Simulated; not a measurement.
CdBrI as a Janus 2H monolayer was relaxed with 5 functionals, cell and atoms free, the symmetry of the start kept (meshes: PBE 12×12×1, r2SCAN 6×6×1, PBEsol 6×6×1, LDA 6×6×1, HSE06 6×6×1). The structure was generated, not taken from experiment, and needn't be the ground state; spin polarisation is off.

The PBE result:
```yaml
crystal:
  lattice:
    - [4.07032, 0.00000, 0.00000]
    - [-2.03516, 3.52500, 0.00000]
    - [0.00000, 0.00000, 30.79011]
  atoms:
    - { symbol: Cd, position: [0.33333, 0.66667, 0.29495] }
    - { symbol: Br, position: [0.66667, 0.33333, 0.34981] }
    - { symbol: I, position: [0.66667, 0.33333, 0.23214] }
```
Two periodic directions, a and b.

The sheet's in-plane cell has a = 4.070 Å, b = 4.070 Å (γ = 120.0°), and its outermost atoms lie 3.62 Å apart along the normal. Cd is surrounded by 3 Br at 2.89 Å and 3 I at 3.04 Å; Br is surrounded by 3 Cd at 2.89 Å; I is surrounded by 3 Cd at 3.04 Å.

Task: How does the cell change with LDA?

Result: a = 3.916 Å; the area differs by -7.4 % from PBE's. Cd is surrounded by 3 Br at 2.80 Å and 3 I at 2.95 Å; Br is surrounded by 3 Cd at 2.80 Å; I is surrounded by 3 Cd at 2.95 Å.

Task: What lattice does HSE06 give?

Result: a = 4.037 Å; the area differs by -1.7 % from PBE's. Around Cd lie 3 Br at 2.87 Å and 3 I at 3.02 Å; around Br lie 3 Cd at 2.87 Å; around I lie 3 Cd at 3.02 Å.

Task: Held at the r2SCAN cell, what mean stress do LDA and PBE find, and does its sign point to their own minimum?

Result: Yes. LDA -1.95 N/m, and its relaxed area is -5.6 % from r2SCAN's; PBE +0.62 N/m, and its relaxed area is +2.0 % from r2SCAN's. Compression counts positive, so a positive stress asks for a larger cell.

Wall times with 3 atoms in the input: LDA single point, 3.2 s; PBE band structure, 3.5 s; LDA relaxation, 4.9 s; PBEsol relaxation, 5.8 s; r2SCAN relaxation, 12 s; PBE relaxation, 18 s; HSE06 relaxation, 3.9 min. They ran on 4 threads of AMD EPYC 9R45 (Zen 5). Launch command: `dft run input.yaml --threads 4 --pin off --max-ram 5529MiB --backend cpu --events-out ev --progress --plain --runs-dir out`. Each time covers all that its run computed. The hosts were shared, and the program was a development build.
